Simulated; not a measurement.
# KLuS$_{2}$: reading a single point

```
Lu S K
1.0
     1.90138    3.37401    0.00678
    -2.01330    3.43862    0.01793
     0.01605   -2.24366    7.73298
Lu S K
1 2 1
Cartesian
  -0.0519 2.3782 3.7458
  0.1624 -0.0055 5.4957
  -0.0163 4.6279 2.4521
  -1.8296 1.0948 7.6705
```

Single point with PBEsol, no spin polarisation. Cutoff 420 eV, PAW datasets, 5×5×3 (shifted by 0, 0.5, 0 steps) k mesh, fermi-dirac filling (width 0.1 eV).

(1) What do density and ELF say about some of the short contacts?

(2) What is the formation energy?

(3) What does the stress say?

(4) How is the charge shared?

(5) What is the band gap?

(6) Which orbitals make up the band edges?

(7) Which atom feels the largest force, and which way?

Origin: a known structure type with other elements, at an estimated volume, so it need not be a known compound. Caveats: an odd or shifted mesh can miss the band edges, so this level's true gap may be smaller; atoms or cell far from equilibrium.

Answers

(1) Lu–S at 2.54 Å: least valence density 0.43 e/Å³ and ELF 0.23 there. S–K at 3.07 Å: least valence density 0.11 e/Å³ and ELF 0.08 there, a closed-shell (ionic or weak) contact. These are pseudo-fields; inside the PAW spheres they differ from the all-electron ones.

(2) -1.78 eV an atom against the elements' usual phases (free molecules for gases, crystals otherwise, with no correction for O₂ or N₂), so it is bound against them; other compounds may still compete. Relaxing would lower it.

(3) The pressure is -2.4 GPa (compression positive), so with the atoms held at these fractions the cell would first shrink; the forces are large, so a full relaxation may end otherwise. The principal stresses -5.8, -2.6, 1.1 GPa differ, so its shape would change too.

(4) Bader charges in e: K +0.79, Lu +1.88, S -1.33. In the mean Lu gives up most and S takes most.

(5) The gap on the k mesh is 2.03 eV; the mesh may miss the band edges, so the true gap of this level can be smaller.

(6) Within 0.7 eV of the edges, the states project mainly on S p (88 %) below the gap and on Lu d (68 %) above it.

(7) The largest is on Lu1: 2.22 eV/Å, components (0.56, -0.06, 2.15). It makes 132° with the line to a nearest neighbour, S3 at 2.54 Å.

The run behind this (4 atoms in its input) needed 50 s on one thread (processor not recorded). The command was `dft run input.yaml --threads 1 --pin off --max-ram 2560MiB --backend cpu --events-out ev --progress --plain --runs-dir out`. The program was a development build.
